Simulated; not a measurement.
## Migration barriers of cation vacancies in rocksalt crystals

Calculated with an electronic-structure code (density functional theory, PAW, plane waves); no spin–orbit coupling unless a column names it. Nudged elastic band with a climbing image, PBEsol, fixed supercells of 63 atoms, the single k point (¼, ¼, ¼) without its symmetry partners, no charge corrections. The last column is HSE06 on the PBEsol first end and highest image.

```tsv
crystal	atom that jumps	cell charge	moment (μB)	jump of the moving atom (Å)	barrier forward (eV)	barrier back (eV)	HSE06 forward (eV)
BaO	Ba	−2	0 (no spin)	3.64	1.01	1.01	1.23
CaSe	Ca	−2	0 (no spin)	4.00	1.78	1.78	1.91
CdO	Cd	−2	0 (no spin)	3.17	1.11	1.11	1.22
KBr	K	−1	0 (no spin)	4.46	?	?	?
MgO	Mg	−2	0 (no spin)	2.82	2.10	2.10	2.13
MgS	Mg	−2	0 (no spin)	3.52	1.23	1.23	1.25
NaCl	Na	−1	0 (no spin)	3.80	0.64	0.64	0.67
RbCl	Rb	−1	0 (no spin)	4.44	0.63	0.63	0.69
YN	Y	−3	0 (no spin)	3.26	3.11	3.11	3.30
ZnO	Zn	−2	0 (no spin)	2.86	0.84	0.84	1.02
```

**Question.** Estimate the barrier for the jump of K in KBr (cation vacancy, charge −1).

**Answer.** The run gave 0.62 eV forward and 0.62 eV back, HSE06 0.67 eV forward.

**Question.** With an assumed attempt frequency of 10¹³ per second, and taking the larger of each row's two barriers, how often does the easiest jump occur at 300 K and at 1000 K?

**Answer.** K in KBr (q = −1), 0.62 eV: 10¹³·exp(−0.62/0.02585) ≈ 4e+02 and 10¹³·exp(−0.62/0.08617) ≈ 8e+09 per second.

Each band follows one chosen jump, which needn't be the easiest path. The one k point singles out an axis, so ends can be distorted along it. These are migration barriers alone; diffusion also needs the defect to form.

The barriers rise with the charge of the moving cation: the alkali halides lie lowest, every divalent crystal lies above them, and YN, the only trivalent case, is highest at 3.11 eV. A more highly charged ion gives up more electrostatic binding when it leaves its octahedral site and squeezes between anions.

Jump length does not order the divalent crystals. MgO and ZnO have nearly equal jumps, yet their barriers are 2.10 and 0.84 eV. Zn bonds more covalently and readily accepts tetrahedral coordination, as in wurtzite, which probably stabilises it along the path. The lower barrier in MgS than in MgO suggests that a wider, more polarisable anion lattice eases the passage of Mg. Cation size alone fails as a rule, since Ba in BaO moves more easily than the smaller Mg in MgO.

HSE06 raises every barrier but keeps the charge ordering. It places KBr level with NaCl, so the calculation supports similarly mobile vacancies in the three halides, not a distinct fastest one.

Timing: 10 timed runs behind this (PBEsol path search; inputs of 63 atoms) took 21 to 72 s of wall time each (median 34 s), on one NVIDIA GB200 or GB300 GPU, with 8 threads of Arm Neoverse V2. Launch command of the longest: `dft run in.yaml --threads 8 --pin off --max-ram 118750MiB --runs-dir r --events-out ev --progress --plain --backend cuda --devices 0,`. The hosts were shared, so the times are rough. The program was a development build.
